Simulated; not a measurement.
Simulated. Plane-wave DFT: an element X is put into a periodic supercell of the crystal below and the atoms relax. X is one of the candidates, and is told by the neutral defect's formation energy over the elements (uncorrected), its moments where the run had spin, and its relaxed neighbours, eight at most.

```
cell
1.0
     4.7967    0.0000    0.0000
     0.0000    4.7967    0.0000
     0.0000    0.0000    4.7967
La Tl
1 3
Direct
  0.0000 0.0000 0.0000
  0.0000 0.5000 0.5000
  0.5000 0.5000 0.0000
  0.5000 0.0000 0.5000
```

host atoms in supercell: 32
functional: PBEsol
wave cutoff: 420 eV
k mesh: 2, 2, 2
k shift: 0.5, 0.5, 0.5 mesh steps
gaussian smearing: 0.05 eV
start displacement: 0.05 angstrom
electrons started on: no chosen atoms
candidate elements: Al, P, Ca, Nb, Pb, Bi
found formation energy: 0.205 eV
found largest move from host sites: 0.175 angstrom

```
supercell vector  supercell times a (host cell vectors)  supercell times b (host cell vectors)  supercell times c (host cell vectors)
               A                                      0                                      0                                     -2
               B                                      0                                     -2                                      0
               C                                     -2                                      0                                      0
```

| change element | change kind | change place a (host cell vectors) | change place b (host cell vectors) | change place c (host cell vectors) |
| --- | --- | --- | --- | --- |
| X | on Tl | 0 | -0.5 | -0.5 |

```json
{"found neighbour element": "Tl", "found neighbour distance (angstrom)": "3.243"}
{"found neighbour element": "Tl", "found neighbour distance (angstrom)": "3.244"}
{"found neighbour element": "Tl", "found neighbour distance (angstrom)": "3.247"}
{"found neighbour element": "Tl", "found neighbour distance (angstrom)": "3.251"}
{"found neighbour element": "Tl", "found neighbour distance (angstrom)": "3.322"}
{"found neighbour element": "Tl", "found neighbour distance (angstrom)": "3.324"}
{"found neighbour element": "La", "found neighbour distance (angstrom)": "3.326"}
{"found neighbour element": "La", "found neighbour distance (angstrom)": "3.326"}
```

Task: Which element is X?

Result: Al.

Caveats: one random start near the defect, so other minima are possible; the supercell is small.

Wall-clock times: PBEsol cell relaxation (4 atoms), 3.3 s; PBEsol single point (32 atoms), 3.4 s; PBEsol relaxation (32 atoms), 2.2 min. They ran on 8 threads of Arm Neoverse V1. Launch command: `dft run input.yaml --threads 8 --pin off --max-ram 14336MiB --backend cpu --events-out ev --progress --plain --runs-dir out`. This isn't a like-for-like benchmark. The machines were shared, and the program was a development build.
